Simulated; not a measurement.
A generator proposed this cell of AlGa₃Sb₄.

```
Al Ga Sb
1.0
     4.07681    0.00000    0.00000
     0.00000    4.07681    0.00000
     0.00000    0.00000   11.53097
Al Ga Sb
1 3 4
Cartesian
  2.0384 2.0384 5.7655
  0.0000 0.0000 8.6482
  2.0384 2.0384 0.0000
  0.0000 0.0000 2.8827
  2.0384 0.0000 7.2069
  0.0000 2.0384 10.0896
  2.0384 0.0000 1.4414
  0.0000 2.0384 4.3241
```

Level of theory: DFT PBE, scalar-relativistic, plane waves, PAW. Settings: cutoff 420 eV, Γ-centred mesh 4×4×2 on the computed 8-atom cell, Gaussian smearing of 0.10 eV; no spin polarisation.

Formation energies are uncorrected and refer to the elements' standard structures at the same level.

Q: What does a single point on this coarse mesh give?

A: The pressure is 17.7 GPa (the mean over three directions, positive in compression), the largest force is 0.05 eV/Å, and the energy is +0.14 eV/atom against the elements. The shortest distance is 2.50 Å.

Q: Is it a good guess?

A: A rough one: relaxing gains about 0.30 eV/atom (the start's value is from the coarse mesh, so the gain is rough) in 12 ionic steps and ends at −0.17 eV/atom on the finer mesh. The symmetry stays P-4m2 (No. 115). The volume per atom grows by 25.4 %, from 24.0 to 30.0 Å³. The shortest distance goes from 2.50 Å (Al–Sb and Ga–Sb) to 2.69 Å (Ga–Sb). Conventional cell: a = 4.398 Å, c = 12.421 Å. Around Al lie 4 Sb at 2.69 Å; around Ga on a site of symmetry 2mm lie 4 Sb at 2.69 Å; Sb on its first site is surrounded by 2 Al at 2.69 Å and 2 Ga at 2.69 Å; 2 more sites not described.

The last run used an 8×8×4 mesh (in the run's order of axes) for its 8-atom cell and Gaussian smearing of 0.10 eV. Spin–orbit coupling, which can matter for Sb, is left out. The relaxation can't lower the symmetry of the start, and the grade says only how near the guess is to its own end. A structure relaxed within its symmetry needn't be a true minimum.

Wall times with 8 atoms in the input, where recorded: PBE single point, 21 s; PBE cell relaxation (2 runs), 2.2 to 6.2 min each. They ran on one thread of Intel Xeon Platinum 8259CL (Skylake/Cascade Lake). Launch command: `dft run input.yaml --threads 1 --pin off --max-ram 2560MiB --backend cpu --events-out ev --progress --plain --runs-dir out`. Each time covers all that its run computed. The hosts were shared with other jobs. The program was a development build.
